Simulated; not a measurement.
System: PbTe (rock salt type), 2 atoms in the cell.

Method: development build, PBE with spin–orbit coupling, plane waves, PAW datasets (generated hard set).

Cutoff 700 eV; k-mesh 6×6×6 Γ-centred; Fermi–Dirac smearing of 0.02 eV.

```
Pb Te
1.0
     0.00000    3.28500    3.28500
     3.28500    0.00000    3.28500
     3.28500    3.28500    0.00000
Pb Te
1 1
Direct
  0.00000 0.00000 0.00000
  0.50000 0.50000 0.50000
```

(1) Is the cell under compression or tension, and by how much?

## Answers

(1) The pressure is -0.12 GPa, so at these settings the cell is stretched and would shrink.

The stress includes the program's correction for the finite plane-wave basis.

The k-mesh is modest, so these values aren't fully converged in k.
